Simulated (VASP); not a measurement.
# Fe: nudged elastic band

Fe, defect, 15 atoms in the cell. PBE, nudged elastic band; PAW potentials Fe (PBE set).

Path: a Fe atom hops into a neighbouring Fe vacancy; Moving images: 3.

## Input

INCAR.step1:
```
SYSTEM = Fe
PREC = Normal
ENCUT = 300
EDIFF = 1E-6
ISMEAR = 1
SIGMA = 0.1
LREAL = .False.
LASPH = .True.
NELM = 100
ALGO = Normal
LWAVE = .False.
LCHARG = .False.
ISPIN = 2
MAGMOM = 3 3 3 3 3 3 3 3 3 3 3 3 3 3 3
LMAXMIX = 4
IBRION = 2
NSW = 100
ISIF = 2
EDIFFG = -0.02
POTIM = 0.5
KPAR = 6
```

INCAR.step3, as INCAR.step1 but for:
```
- IBRION = 2
- ISIF = 2
- EDIFFG = -0.02
- POTIM = 0.5
- KPAR = 6
+ IBRION = 1
+ POTIM = 0.3
+ EDIFFG = -0.05
+ SPRING = -5
+ IMAGES = 3
+ KPAR = 2
```

KPOINTS:
```
k-points
0
Gamma
  4 4 4
```

00/POSCAR:
```
Fe
1.0
    5.7720000000      0.0000000000      0.0000000000
    0.0000000000      5.7720000000      0.0000000000
    0.0000000000      0.0000000000      5.7720000000
Fe
15
Direct
    0.5000000000      0.0000000000      0.0000000000
    0.0000000000      0.5000000000      0.0000000000
    0.0000000000      0.0000000000      0.5000000000
    0.2434538717      0.2434538717      0.2434538717
    0.5000000000      0.5000000000      0.0000000000
    0.5000000000      0.0000000000      0.5000000000
    0.7565461283      0.2434538717      0.2434538717
    0.0000000000      0.5000000000      0.5000000000
    0.2434538717      0.7565461283      0.2434538717
    0.2434538717      0.2434538717      0.7565461283
    0.5000000000      0.5000000000      0.5000000000
    0.7565461283      0.7565461283      0.2434538717
    0.7565461283      0.2434538717      0.7565461283
    0.2434538717      0.7565461283      0.7565461283
    0.7565461283      0.7565461283      0.7565461283
```

01/POSCAR:
```
Fe
1.0
    5.7720000000      0.0000000000      0.0000000000
    0.0000000000      5.7720000000      0.0000000000
    0.0000000000      0.0000000000      5.7720000000
Fe
15
Direct
    0.5036579613      0.0052400975      0.0052400975
    0.0052400975      0.5036579613      0.0052400975
    0.0052400975      0.0052400975      0.5036579613
    0.1883645332      0.1883645332      0.1883645332
    0.5027901635      0.5027901635      0.0057379806
    0.5027901635      0.0057379806      0.5027901635
    0.7581559784      0.2494689107      0.2494689107
    0.0057379806      0.5027901635      0.5027901635
    0.2494689107      0.7581559784      0.2494689107
    0.2494689107      0.2494689107      0.7581559784
    0.5025638083      0.5025638083      0.5025638083
    0.7590352989      0.7590352989      0.2493463298
    0.7590352989      0.2493463298      0.7590352989
    0.2493463298      0.7590352989      0.7590352989
    0.7591044672      0.7591044672      0.7591044672
```

02/POSCAR:
```
Fe
1.0
    5.7720000000      0.0000000000      0.0000000000
    0.0000000000      5.7720000000      0.0000000000
    0.0000000000      0.0000000000      5.7720000000
Fe
15
Direct
    0.5067548054      0.0110465998      0.0110465998
    0.0110465998      0.5067548054      0.0110465998
    0.0110465998      0.0110465998      0.5067548054
    0.1333333856      0.1333333856      0.1333333856
    0.5052384758      0.5052384758      0.0115370350
    0.5052384758      0.0115370350      0.5052384758
    0.7599118107      0.2556201194      0.2556201194
    0.0115370350      0.5052384758      0.5052384758
    0.2556201194      0.7599118107      0.2556201194
    0.2556201194      0.2556201194      0.7599118107
    0.5050656696      0.5050656696      0.5050656696
    0.7614281375      0.7614281375      0.2551296855
    0.7614281375      0.2551296855      0.7614281375
    0.2551296855      0.7614281375      0.7614281375
    0.7616009432      0.7616009432      0.7616009432
```

03/POSCAR:
```
Fe
1.0
    5.7720000000      0.0000000000      0.0000000000
    0.0000000000      5.7720000000      0.0000000000
    0.0000000000      0.0000000000      5.7720000000
Fe
15
Direct
    0.5085106103      0.0171978361      0.0171978361
    0.0171978361      0.5085106103      0.0171978361
    0.0171978361      0.0171978361      0.5085106103
    0.0783022391      0.0783022391      0.0783022391
    0.5076312875      0.5076312875      0.0173204174
    0.5076312875      0.0173204174      0.5076312875
    0.7630086789      0.2614265956      0.2614265956
    0.0173204174      0.5076312875      0.5076312875
    0.2614265956      0.7630086789      0.2614265956
    0.2614265956      0.2614265956      0.7630086789
    0.5075621189      0.5075621189      0.5075621189
    0.7638764765      0.7638764765      0.2609287130
    0.7638764765      0.2609287130      0.7638764765
    0.2609287130      0.7638764765      0.7638764765
    0.7641028311      0.7641028311      0.7641028311
```

04/POSCAR:
```
Fe
1.0
    5.7720000000      0.0000000000      0.0000000000
    0.0000000000      5.7720000000      0.0000000000
    0.0000000000      0.0000000000      5.7720000000
Fe
15
Direct
    0.5101204306      0.0232129027      0.0232129027
    0.0232129027      0.5101204306      0.0232129027
    0.0232129027      0.0232129027      0.5101204306
    0.0232129027      0.0232129027      0.0232129027
    0.5101204306      0.5101204306      0.0232129027
    0.5101204306      0.0232129027      0.5101204306
    0.7666666667      0.2666666667      0.2666666667
    0.0232129027      0.5101204306      0.5101204306
    0.2666666667      0.7666666667      0.2666666667
    0.2666666667      0.2666666667      0.7666666667
    0.5101204306      0.5101204306      0.5101204306
    0.7666666667      0.7666666667      0.2666666667
    0.7666666667      0.2666666667      0.7666666667
    0.2666666667      0.7666666667      0.7666666667
    0.7666666667      0.7666666667      0.7666666667
```

POSCAR.step1:
```
Fe
1.0
    5.7720000000      0.0000000000      0.0000000000
    0.0000000000      5.7720000000      0.0000000000
    0.0000000000      0.0000000000      5.7720000000
Fe
15
Direct
    0.5000000000      0.0000000000      0.0000000000
    0.0000000000      0.5000000000      0.0000000000
    0.0000000000      0.0000000000      0.5000000000
    0.2500000000      0.2500000000      0.2500000000
    0.5000000000      0.5000000000      0.0000000000
    0.5000000000      0.0000000000      0.5000000000
    0.7500000000      0.2500000000      0.2500000000
    0.0000000000      0.5000000000      0.5000000000
    0.2500000000      0.7500000000      0.2500000000
    0.2500000000      0.2500000000      0.7500000000
    0.5000000000      0.5000000000      0.5000000000
    0.7500000000      0.7500000000      0.2500000000
    0.7500000000      0.2500000000      0.7500000000
    0.2500000000      0.7500000000      0.7500000000
    0.7500000000      0.7500000000      0.7500000000
```

POSCAR.step2:
```
Fe
1.0
    5.7720000000      0.0000000000      0.0000000000
    0.0000000000      5.7720000000      0.0000000000
    0.0000000000      0.0000000000      5.7720000000
Fe
15
Direct
    0.5000000000      0.0000000000      0.0000000000
    0.0000000000      0.5000000000      0.0000000000
    0.0000000000      0.0000000000      0.5000000000
    0.0000000000      0.0000000000      0.0000000000
    0.5000000000      0.5000000000      0.0000000000
    0.5000000000      0.0000000000      0.5000000000
    0.7500000000      0.2500000000      0.2500000000
    0.0000000000      0.5000000000      0.5000000000
    0.2500000000      0.7500000000      0.2500000000
    0.2500000000      0.2500000000      0.7500000000
    0.5000000000      0.5000000000      0.5000000000
    0.7500000000      0.7500000000      0.2500000000
    0.7500000000      0.2500000000      0.7500000000
    0.2500000000      0.7500000000      0.7500000000
    0.7500000000      0.7500000000      0.7500000000
```

Commands (each step's output is kept before the next begins):
```
cat potpaw_PBE.64/Fe/POTCAR > POTCAR
cp INCAR.step1 INCAR
cp POSCAR.step1 POSCAR
mpirun -np 6 vasp_std > vasp.out
cp POSCAR.step2 POSCAR
mpirun -np 6 vasp_std > vasp.out
# 00 and 04 hold the relaxed ends; the images between are interpolated (pair-distance (IDPP))
cp INCAR.step3 INCAR
mpirun -np 6 vasp_std > vasp.out
```

## Result

- Barrier (eV): 0.610
- Barrier of the reverse step (eV): 0.610
- Energy of the second end over the first (eV): 0.000
- Top of the path (share of its length): 0.50
- Length of the path (Å): 2.34
- Steps of the band: 5
- Ionic steps, all stages: 11
- Electronic steps, all stages: 304

Energy along the relaxed band:

| Image | Distance along the path (Å) | Energy above the first end (eV) | Slope along the path (eV/Å) | Largest force across the path (eV/Å) |
|---|---|---|---|---|
| 0 | 0.000 | 0.000 | relaxed end |  |
| 1 | 0.585 | 0.399 | 0.772 | 0.021 |
| 2 | 1.171 | 0.610 | -0.000 | 0.013 |
| 3 | 1.756 | 0.401 | -0.763 | 0.023 |
| 4 | 2.342 | 0.000 | relaxed end |  |

The cell is Fe (16 atoms) with one Fe atom missing.

The two ends have the same energy within 0.01 eV.

Limits: the cell holds 15 atoms, so the vacancy or interstitial meets its own images and the barrier isn't that of a lone defect; the middle image stays on the straight, symmetric line between the sites; a way around it wasn't tried.

VASP 6.6.1 took 724 s on 6 cores (Intel Xeon Platinum 8259CL @ 2.50GHz (Skylake/Cascade Lake)), a shared host.
